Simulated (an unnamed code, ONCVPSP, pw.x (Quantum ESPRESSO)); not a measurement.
Equation-of-state test of one ONCV potential (Zr)

ONCVPSP 4.0.1.1 (patched build) input, shortened (lines: element, Z, core and valence counts, functional; n l f; lmax; l rc ep ncon nbas qcut; lloc lpopt rc5 dvloc0; l nproj debl; icmod fcfact rcfact), PBEsol, scalar-relativistic:

```
  Zr 40.00    6    5  -116133      upf
    1    0    2.00
    2    0    2.00
    2    1    6.00
    3    0    2.00
    3    1    6.00
    3    2   10.00
    4    0    2.00
    4    1    6.00
    4    2    2.00
    5    0    1.50
    5    1    0.50
    2
    0    2.25    0.00    4    7    6.40
    1    2.60    0.00    4    8    6.00
    2    2.25    0.00    5    9    6.50
    2    5    2.25    0.00
    0    2    2.30
    1    2    0.60
    2    0    1.90
    3    1.50    1.15
```

Crystal test: diamond Zr in pw.x 7.5, no spin, 8³ k-points, Fermi–Dirac smearing 0.01 Ry, cutoffs 50/200 Ry. The reference is all-electron LAPW (unnamed code) with the same functional, mesh and smearing; V0 and B0 come from Birch–Murnaghan fits to the pressures at five volumes. Errors are pseudo minus all-electron; Δ is the rms difference of the E(V) curves that follow from these fits, minima aligned, over ±6 % about the mean V0. Mesh and smearing are coarse, so the numbers serve the comparison and aren't converged zero-temperature values; the lattice is a test structure that the element need not adopt.

```
V (Å³/atom)  P all-electron (GPa)  P pseudo (GPa)
     27.656                  2.03            2.40
     28.384                  0.98            1.31
     29.112                  0.02            0.30
     29.840                 -0.86           -0.61
     30.568                 -1.66           -1.43
```

All-electron: a0 = 6.153 Å (V0 = 29.13 Å³/atom), B0 = 36.7 GPa.

Pseudopotential: mean pressure error (GPa): +0.29; a0 (Å): 6.169; a0 error (%): +0.25; B0 error (%): +1.5; Δ (meV/atom): 1.8.

Problem. At the middle volume, how do free energy and pressure move when the wave cutoff is lowered (ecutrho kept at four times it)?

Solution.

```
cutoff (Ry)  shift of F (meV/atom)  shift of P (GPa)
         22                 +477.4            -12.06
         30                  +30.0             -1.21
         40                   +0.2             -0.02
```

The run at the middle volume (29 k-points, 8 iterations) took about 21 s on one core of a shared host (Neoverse-V1, 32 threads, 247 GiB, load 16).
